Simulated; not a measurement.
**In₆As: a bulk modulus from differences**

The cell was found from a structure generator's guess, not taken from experiment.

All numbers below come from DFT PBE, scalar-relativistic, plane waves, PAW. Plane waves to 420 eV, a 6×6×6 mesh through Γ for the 7-atom cell and 0.10 eV Gaussian smearing; no spin polarisation.

```cif
data_structure
_symmetry_space_group_name_H-M 'P 1'
_symmetry_Int_Tables_number 1
_cell_length_a 6.5661
_cell_length_b 6.5661
_cell_length_c 6.5661
_cell_angle_alpha 58.095
_cell_angle_beta 58.095
_cell_angle_gamma 58.095
_cell_volume 191.43
loop_
_atom_site_label
_atom_site_type_symbol
_atom_site_fract_x
_atom_site_fract_y
_atom_site_fract_z
_atom_site_occupancy
In1 In 0.48218 0.08046 0.70347 1
In2 In 0.08046 0.70347 0.48218 1
In3 In 0.29653 0.51782 0.91954 1
In4 In 0.91954 0.29653 0.51782 1
In5 In 0.51782 0.91954 0.29653 1
In6 In 0.70347 0.48218 0.08046 1
As1 As 0.00000 0.00000 0.00000 1
```

The cell was set to several volumes, with shape and atoms relaxed at each where symmetry leaves them free. Pressure is positive in compression, and energies count from the lowest row. No row has a gap on its mesh.

```csv
row,V (Å³/atom),P (GPa),ΔE (meV/atom)
1,24.065,5.72,49.8
2,24.886,?,?
3,25.706,2.26,10.4
4,26.527,1.00,2.3
5,27.347,-0.04,0.0
6,28.167,-0.90,2.5
7,28.988,-1.59,8.9
8,30.082,-2.27,22.2
```

Task: Find B = −V·ΔP/ΔV from rows 4 and 6 and from rows 1 and 3, and from the two its slope B′ and its value B0 at zero pressure.

Result: Rows 4 and 6 give −(26.527 + 28.167)/2 × (-0.90 − (1.00))/(28.167 − 26.527) = 31.7 GPa at a mean pressure of 0.05 GPa. Rows 1 and 3 give −(24.065 + 25.706)/2 × (2.26 − (5.72))/(25.706 − 24.065) = 52.5 GPa at a mean pressure of 3.99 GPa. So B′ = (52.5 − 31.7)/(3.99 − (0.05)) = 5.28 and B0 = 31.7 − 5.28 × (0.05) = 31.4 GPa. A third-order Birch–Murnaghan fit to all the energies gives B0 = 31.3 GPa and B′ = 5.9.

Task: Estimate the pressure and energy of row 2.

Result: From row 5, V0 = 27.347 × (1 + (-0.04)/31.4) = 27.312 Å³/atom. Murnaghan's form P = (B0/B′)·[(V0/V)^B′ − 1] gives (31.4/5.28) × [(27.312/24.886)^5.28 − 1] = 3.77 GPa; the computed pressure is 3.81 GPa, so the estimate is off by -0.04 GPa. The work of compression from row 3, with the mean of the two pressures, gives ΔE = 10.4 + (3.77 + 2.26)/2 × (25.706 − 24.886)/160.2 × 1000 = 25.8 meV/atom (1 eV/Å³ = 160.2 GPa); the computed value is 25.6 meV/atom.

The cell is a metal run without spin; a magnetic state may lie lower. All volumes keep the k mesh of the relaxed cell. A later test with randomly moved atoms came back to the same energy, though modes that don't fit the test's cell weren't probed.

Wall time of the runs with 7 atoms in the input, where recorded: PBE fixed-volume relaxation (7 runs), 77 s to 2.1 min each; PBE cell relaxation (2 runs), 54 s to 4 min each. They ran on one thread of Intel Xeon at 2.7 GHz. Launch command: `dft run input.yaml --threads 1 --pin off --max-ram 2560MiB --backend cpu --events-out ev --progress --plain --runs-dir out`. This isn't a like-for-like benchmark. The hosts were shared, so the times are rough. The program was a development build.
